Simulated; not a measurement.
Theory: DFT PBE, scalar-relativistic, plane waves, PAW. All cells share a 420 eV cutoff and Γ-centred k meshes spaced about 0.3 Å⁻¹ or finer (0.25 for metals, 2π included). No spin polarisation.

These are static total energies at zero pressure.

Two forms of InReSb2Te were relaxed alike.

A. Space group P-4m2 (No. 115), tetragonal, a = 5.122 Å, c = 5.392 Å. In is surrounded by 2 Re at 2.70 Å, 4 Sb at 3.47 Å, 4 Te at 3.62 Å and 4 Sb at 3.98 Å; Re has 4 Sb at 2.59 Å and 2 In at 2.70 Å; Sb has 2 Re at 2.59 Å, 2 In at 3.47 Å, 2 Te at 3.47 Å, 4 Sb at 3.69 Å, 2 In at 3.98 Å and 2 Te at 3.98 Å; Te has 4 Sb at 3.47 Å, 4 In at 3.62 Å and 4 Sb at 3.98 Å.

B. Space group P3m1 (No. 156), trigonal, a = 3.848 Å, c = 10.932 Å. Around In lie 3 Te at 3.06 Å and 3 Sb at 3.54 Å; around Re lie 6 Sb at 2.69–2.75 Å; Sb on its first site has 3 Re at 2.75 Å and 1 Sb at 3.14 Å; around Sb on its second site lie 3 Re at 2.69 Å, 1 Te at 2.94 Å and 1 Sb at 3.14 Å; Te has 1 Sb at 2.94 Å and 3 In at 3.06 Å.

Problem. Which would you expect to be lower, and how large is the difference?

Solution. B is lower, by 57 meV/atom. A has space group P-4m2 (No. 115), 28.3 Å³/atom and no gap on its mesh; B has space group P3m1 (No. 156), 28.0 Å³/atom and no gap. Counting Sb or Te atoms around In and Re (for each partner element, those within 1.25 times its shortest distance or 1.15 times the sum of covalent radii, where it is the nearest in units of that sum or under 1.3; a plus sign parts groups by distance over the sum of covalent radii; the shortest distance is added where it exceeds 1.18 times the sum of covalent radii), A has In 12 from 3.5 Å, Re 4 and B has In 3+3, Re 6. Even the lower one lies +0.28 eV/atom against the reference forms of the elements (uncorrected), so neither is stable at this level. Both come from trial cells of a structure search, whose lowest cell (P3m1, 28.1 Å³/atom) lies 74 meV/atom below the lower of the two.

These runs have no spin–orbit coupling, which can matter for Re, Sb and Te. Trial moments fell under 0.15 μB along the way in P-4m2 and P3m1; another start might hold them. Cells relaxed within their symmetry can be saddle points. Some structure types and database cells were kept out of the candidates from the start, so a known form may be missing.

Wall times with 5 atoms in the input, where recorded: PBE single point (2 runs), 29 to 32 s each; PBE cell relaxation (3 runs), 73 s to 4.7 min each. They ran on one thread of Intel Xeon Platinum 8259CL (Skylake/Cascade Lake). Launch command: `dft run input.yaml --threads 1 --pin off --max-ram 2560MiB --backend cpu --events-out ev --progress --plain --runs-dir out`. The times give a sense of scale, and aren't a controlled comparison. The hosts were shared, so the times are rough. The program was a development build.
